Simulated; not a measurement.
# Settings compared: CoO

The command:

```bash
dft run input.yaml --threads 1 --pin off --max-ram 2560MiB --backend cpu --events-out ev --progress --plain --runs-dir out
```

The input file (plane waves):

```yaml
crystal:
  lattice:
    - [0.0, 2.22131186, 2.22131186]
    - [2.22131186, 0.0, 2.22131186]
    - [2.22131186, 2.22131186, 0.0]
  atoms:
    - { symbol: Co, position: [0.0, 0.0, 0.0], spin: 2.2 }
    - { symbol: O, position: [0.25, 0.25, 0.25], spin: 0.3 }
kpoints:
  mp_grid: { grid: [7, 7, 7], shift: [0, 0, 0] }
magnetization:
  spin_polarized: true
scf:
  occupations: { method: fermi_dirac, width: 0.015 }
hamiltonian:
  pseudopotentials: { kind: paw }
  xc: pbe
basis:
  ecutwfc: 420
output:
  forces: true
  stress: true
  eigenvalues: true
```

Origin of the cell: a known structure type with other elements, at an estimated volume, so it need not be a known compound.

Output of this run (shortened):

```
Pseudopotentials: kind: paw
Pseudopotential: Co, paw, valence charge 17, recommended cutoff 420 eV (normal), Co.paw
Pseudopotential: O, paw, valence charge 6, recommended cutoff 420 eV (normal), O.paw
Functional definition: PBE
  exchange = pbe_x(kappa = kappa, mu = beta*pi^2/3)
  correlation = pbe_c(beta = beta)
Crystal: 2 atoms, lattice volume = 21.921 Å³
Basis set: ecut = 420 eV, 411 PW (Γ), exchange–correlation on 48×48×48 points (8 copies of the dense FFT grid, shifted against one another)
Bands: 17, of which v1, the nominal top of the filled ones, is band 12 counted from 1 (11 counted from 0)
Symmetry: 24 space group operations
Space group: F-43m (ITA 216), of the structure as read, at distance tolerance 2.8e-5 Å
Magnetic group: BNS 216.74 (UNI 1576), of the structure as read, at distance tolerance 2.8e-5 Å
[… 6 lines left out …]
Initial density: superposition of atomic densities (chi_scale 0.1, normalization cell, long waves kept (reshape's long-wave potential 0.00 eV rms))
Starting moments: Σ|m| = 2.5 μB on 2 of 2 sites
Functional: x = pbe(κ = 0.804, μ = 0.219515), c = pbe(β = 0.066725)
SCF iter   1: F=—  HF=-5690.567879 eV  Δρ=1.29e-1  dr2=7.08e0  dr2_m=2.27e-1  M=1.896 μB ∫|m|=1.896 μB
SCF iter   2: F=—  HF=-5690.673607 eV  Δρ=4.25e-2  dr2=2.70e-1  dr2_m=3.29e-2  M=2.111 μB ∫|m|=2.111 μB  defer=47
SCF iter   3: F=—  HF=-5691.151357 eV  Δρ=8.04e-2  dr2=2.16e-1  dr2_m=8.13e-1  M=2.754 μB ∫|m|=2.755 μB  defer=43
SCF iter   4: F=—  HF=-5692.601653 eV  Δρ=6.23e-2  dr2=1.24e0  dr2_m=4.70e-2  M=2.640 μB ∫|m|=2.641 μB  defer=42
SCF iter   5: F=—  HF=-5692.400228 eV  Δρ=9.26e-3  dr2=2.94e-2  dr2_m=3.40e-3  M=2.752 μB ∫|m|=2.755 μB  defer=47
[… 2 lines left out …]
SCF iter   8: F=—  HF=-5692.416616 eV  Δρ=1.79e-3  dr2=1.74e-4  dr2_m=3.79e-4  M=2.736 μB ∫|m|=2.740 μB  defer=43
SCF iter   9: F=—  HF=-5692.416710 eV  Δρ=1.26e-3  dr2=1.22e-4  dr2_m=2.06e-4  M=2.732 μB ∫|m|=2.736 μB  defer=43
SCF iter  10: F=—  HF=-5692.416725 eV  Δρ=9.51e-5  dr2=9.11e-7  dr2_m=8.61e-7  M=2.731 μB ∫|m|=2.734 μB  defer=43
SCF iter  11: F=—  HF=-5692.416800 eV  Δρ=1.61e-5  dr2=4.69e-8  dr2_m=1.46e-8  M=2.730 μB ∫|m|=2.734 μB  defer=43
SCF iter  12: F=-5692.416800 eV  HF=-5692.416800 eV  Δρ=3.74e-6  dr2=1.96e-9  dr2_m=9.51e-10  M=2.730 μB ∫|m|=2.734 μB
SCF 1 converged in 12 iterations: F = -5692.416800 eV  dr2 = 1.96e-9
SCF converged after 12 iterations
Magnetization: 2.7304 μB (12.8652 up, 10.1348 down)
Absolute magnetization: 2.7337 μB (∫|ρ↑−ρ↓|, with the PAW one-centre terms)
Spin contamination: 0.0123 ħ² per cell (⟨S²⟩ above its minimum at these occupations)
Per-site moments (μB) at R_I (Å): [(2.188205, 0.793531), (0.302433, 0.793531)]
Free energy (F): -5692.416800 eV
Harris-Foulkes:  -5692.416800 eV  (|F-HF|=1.62e-9)
Internal energy: -5692.415058 eV  (E = F + TS)
E sigma→0 (E₀):  -5692.415929 eV
Entropy (-TS):   -0.001742 eV (-0.871 meV/atom)
Fermi energy:    11.753504 eV
--- Per-component energies (eV) ---
  E_band       = -354.399373
  E_kinetic    = 620.591790
  E_local      = -3814.780160  (includes V_loc(G=0)·N_el)
  E_nonlocal   = 512.213923
  E_hartree    = 1575.129290
  E_xc         = -229.247490
  E_vxc        = -294.635814  (∫ρ·V_xc dr)
  E_paw        = -1676.339321  (= ΣΔE_a)
  E_vpaw       = -528.051771  (= ΣTr[D̂ρ^β])
  E_aug_tail   = 0.002529  (compensation charges beyond the density's cutoff)
  E_ewald      = -2679.985618
  E_smearing   = -0.001742  (= −TS)
  Σ components = -5692.416800   (vs F -5692.416800, Δ=0.00e0)
--- Forces (eV/Å), atoms counted from 1 ---
  atom   1  Co     0.000000     0.000000    -0.000000
  atom   2  O      0.000000    -0.000000    -0.000000
  max |Σ_I F_I| component: 5.55e-17 eV/Å
--- Stress (GPa, compression-positive) ---
        6.032382       0.000000      -0.000000
       -0.000000       6.032382       0.000000
       -0.000000       0.000000       6.032382
  P = ⅓ Tr σ = 6.0324 GPa (60.324 kbar)
```

The same input was run again with these changes:

1. `scf.n_extra_bands` default → 1; `hamiltonian.pseudopotentials` { kind: paw } → { kind: nc, accuracy: standard }; `scf.occupations.method` fermi_dirac → cold; `scf.occupations.width` 0.015 → 0.025
2. `hamiltonian.pseudopotentials` { kind: paw } → { kind: paw, source: jth }; `basis.ecutwfc` 420 → "33.1 Ry"; `kpoints.mp_grid.grid` [7, 7, 7] → [2, 2, 2]
3. `scf.occupations.width` 0.015 → 0.025; `scf.convergence.dr2_threshold` default → 0.0001
4. `scf.occupations.width` 0.015 → 0.05; `basis.xc_grid` default → 4

```
 run        end  SCF iterations  P (GPa)  max force component (eV/Å)  moment (μB)  ΔE(σ→0) (meV/atom)
base  converged              12     6.03                       0.000         2.73                   0
   1  converged              11   -16.94                       0.000         1.43                   –
   2  converged              33     5.43                       0.000         2.25                   –
   3  converged              14     5.69                       0.000         2.70                0.10
   4  converged              12     4.44                       0.000         2.58               -0.14
```

Energies are compared only where functional, datasets, charge and starting cell are the same.

Not properties of the system: run 1 (too coarse or loose: `scf.n_extra_bands` = 1), run 2 (too coarse or loose: `kpoints.mp_grid.grid` = [2, 2, 2]), run 3 (too coarse or loose: `scf.convergence.dr2_threshold` = 0.0001).

Caveats of the base run: one start, so the magnetic state may not be the lowest; the k mesh is coarse if the cell is a metal.

Run 1: the cutoff lies below the datasets' advice.
Run 2: the cutoff lies below the datasets' advice.
Run 3: the SCF threshold is loose for forces.

The base run took 3.1 s of wall time on 1 CPU thread(s) of a shared host, from the program's own first density.
